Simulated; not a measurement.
# From the elastic tensor of Ga₂SbP to moduli and sound speeds

All numbers below come from an electronic-structure code, DFT PBE, scalar-relativistic, plane waves, PAW. Plane waves to 420 eV; Γ-centred k mesh 12×12×6; Fermi-Dirac smearing of 0.15 eV. No spin polarisation.

The structure is trigonal, space group P3m1 (No. 156). The conventional cell has a = 4.131 Å, b = 4.131 Å, c = 6.840 Å, α = 90.00°, β = 90.00°, γ = 120.00°. Around Ga (site symmetry 3m) lie 1 P at 2.39 Å and 3 Sb at 2.60 Å. Ga (site symmetry 3m) is surrounded by 3 P at 2.49 Å and 1 Sb at 2.69 Å. Around Sb (site symmetry 3m) lie 4 Ga at 2.60 to 2.69 Å. Around P (site symmetry 3m) lie 4 Ga at 2.39 to 2.49 Å.

The cell was built by swapping an element in a database structure (itself possibly hypothetical) and relaxing; it need not be the stable form of this composition. In a metal, frequencies and elastic constants depend on the k mesh and the smearing, soft modes and shear constants most. Spin–orbit coupling is left out, which matters for heavy elements. A semilocal functional can close a gap that the real compound has.

Relaxed-ion constants (GPa, on the Cartesian axes of the calculation):
C11 = 100.2, C12 = 35.6, C13 = 24.1, C14 = -0.5, C22 = 100.2, C23 = 24.1, C24 = 0.5, C33 = 126.7, C44 = 28.7, C55 = 28.7, C56 = -0.5, C66 = 32.3 GPa; the others vanish.

Density 4.799 g/cm³; 4 atoms in 101.10 Å³.

The values that follow are for a polycrystal of randomly turned grains, by Hill's mean where one number stands.

With S = C⁻¹: B_V = (C11+C22+C33+2(C12+C13+C23))/9, G_V = (C11+C22+C33−C12−C13−C23+3(C44+C55+C66))/15, 1/B_R = S11+S22+S33+2(S12+S13+S23), 15/G_R = 4(S11+S22+S33−S12−S13−S23)+3(S44+S55+S66); Hill is their mean. Then v_l = √((B+4G/3)/ρ), v_t = √(G/ρ), v_m = [(2/v_t³+1/v_l³)/3]^(−1/3) and Θ = (ħ/k_B)·v_m·(6π²n/V)^(1/3) for n atoms in the volume V; E = 9BG/(3B+G), ν = (3B−2G)/(2(3B+G)) and A^U = 5G_V/G_R + B_V/B_R − 6.

- Bulk modulus, Voigt / Reuss / Hill: 55.0 / 54.8 / 54.9 GPa
- Shear modulus, Voigt / Reuss / Hill: 34.1 / 32.8 / 33.5 GPa
- Young's modulus: 83 GPa
- Poisson ratio: 0.247
- Pugh ratio B/G: 1.64 (under 1.75, the rule of thumb for brittle)
- Universal anisotropy index: 0.20
- Longitudinal and transverse sound speeds: 4554 and 2642 m/s
- Debye temperature from the mean sound speed: 297 K

Cost: 1 run of about 15 core-minutes, on Intel Xeon 6975P-C (Granite Rapids) (shared hosts).

The lattice is stiffest along c, with C33 at 126.7 GPa against 100.2 GPa for C11. This fits a wurtzite-like network, in which Ga–P and Ga–Sb bonds parallel to c take up axial strain directly, while in-plane strain can be relieved partly by bending bond angles. The distances suggest how the size mismatch is shared: the common basal lattice stretches the inclined Ga–P bonds to 2.49 Å and holds the inclined Ga–Sb bonds at 2.60 Å, whereas the axial bonds, free of that constraint, settle at 2.39 and 2.69 Å.

The tiny C14 means that the elastic response is almost hexagonal despite the trigonal ordering. The remaining anisotropy lies mainly in shear, since the Voigt and Reuss bulk moduli nearly coincide. A Pugh ratio of 1.64 is too near the dividing line to establish brittleness by itself, though directional covalent bonding, which hinders dislocation glide, makes it plausible. The tensor is positive definite, so the cell resists small homogeneous strains, but this doesn't exclude phonon instabilities at finite wavevector.
